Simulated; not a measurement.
A trial cell of Si4Br3, before relaxation:

```
Si Br
1.0
     3.88000    0.00000    0.00000
    -1.94000    3.36018    0.00000
     0.00000    0.00000   28.24000
Si Br
8 6
Direct
  0.33333 0.66667 0.36580
  0.00000 0.00000 0.33780
  0.00000 0.00000 0.66220
  0.66667 0.33333 0.63420
  0.33333 0.66667 0.06960
  0.66667 0.33333 0.93040
  0.00000 0.00000 0.04160
  0.00000 0.00000 0.95840
  0.33333 0.66667 0.44510
  0.00000 0.00000 0.25850
  0.00000 0.00000 0.74150
  0.66667 0.33333 0.55490
  0.33333 0.66667 0.14870
  0.66667 0.33333 0.85130
```

Theory: DFT PBE, scalar-relativistic, plane waves, PAW. Cutoff 420 eV, Gaussian smearing, Γ-centred meshes. Cell and atoms relax first on a coarse mesh, the cell is then made exact in the group found at 0.06 to 0.08 Å, and last on a converged mesh; the steps can't lower the symmetry of their start. No spin polarisation.

A guess keeps its type if space group and coordination stay and the shape of the cell changes little (axis ratios within about 15 %, angles within 6°); the volume may change.

Task: Does it keep its structure type, or change into something else?

Result: It keeps its type. The symmetry stays P-3m1 (No. 164). The volume per atom grows by 8.9 %, from 26.3 to 28.6 Å³. The shortest distance goes from 2.23 Å (Si–Br) to 2.25 Å (Si–Br). The ratio c/a of the conventional cell changes by a factor of 1.03. Counting neighbours within 15 % of an atom's shortest distance, the start has Br 1, Si 4 and the end Br 1, Si 4.

The last run used a 12×12×1 mesh (in the run's order of axes) for its 14-atom cell and Gaussian smearing of 0.02 eV. Weakly bound directions are ill-defined at this level, which has no dispersion term. A later test with randomly moved atoms came back to the same energy, though modes that don't fit the test's cell weren't probed.

Cost: of two of the runs behind this (PBE cell relaxation; inputs of 14 atoms), the shorter took 36 s of wall time and the longer 3.2 min, on one thread of Arm Neoverse V2. Launch command: `dft run input.yaml --threads 1 --pin off --max-ram 2560MiB --backend cpu --events-out ev --progress --plain --runs-dir out`. The hosts were shared, and the program was a development build.
